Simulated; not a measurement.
## What a trial cell of Cu2P relaxes into

Level of theory: DFT PBE, scalar-relativistic, plane waves, PAW. Cutoff 420 eV, Γ-centred k mesh, Gaussian smearing, no spin polarisation in the final step.

The start is a random cell of Cu2P with space group Aem2 (No. 39), drawn with lower limits on the distances.

```xyz
6
Lattice="5.6714 0.0000 0.0000 0.0000 2.7568 2.9943 0.0000 -2.7568 2.9943" Properties=species:S:1:pos:R:3 pbc="T T T"
Cu    3.7810   -2.4599    2.9943
Cu    3.7810   -0.2969    2.9943
Cu    1.8905    0.2969    2.9943
Cu    1.8905    2.4599    2.9943
P     0.1131   -1.3784    3.7428
P     5.5583    1.3784    3.7428
```

Cell and atoms relax at zero pressure; the relaxation can't lower the symmetry of the start. After a coarse first stage the cell is made exact in the group found at 0.06 Å.

Formation energies are uncorrected and refer to the elements' standard structures at the same level.

Q: What does it relax into?

A: It ends in Pmmm (No. 47). Conventional cell: a = 2.510 Å, b = 2.549 Å, c = 6.495 Å. Cu is coordinated by 1 Cu at 2.36 Å, 2 P at 2.42 Å and 4 Cu at 2.51–2.55 Å; around P lie 4 Cu at 2.42 Å and 4 P at 2.51–2.55 Å.

```xyz
3
Lattice="2.5099 0.0000 0.0000 0.0000 2.5492 0.0000 0.0000 0.0000 6.4951" Properties=species:S:1:pos:R:3 pbc="T T T"
Cu    0.0000    0.0000    4.4258
Cu    0.0000    0.0000    2.0693
P     1.2549    0.0000    0.0000
```

Q: What are its volume, energy, density and gap?

A: The volume per atom is 13.85 Å³, the density is 6.32 g/cm³ and the energy over the elements is 0.28 eV/atom. The gap on the 16×16×8 mesh is 0 eV (a metal).

The final run used a 16×16×8 mesh on its 3-atom cell and 0.10 eV smearing. For metals, differences of a few meV/atom aren't resolved. Symmetry constrained the relaxation, so the result can be a saddle point.

Timing: 5 timed runs behind this took 5.4 s to 2.2 min of wall time each (median 13 s), on one thread (processor not recorded). The program was a development build.
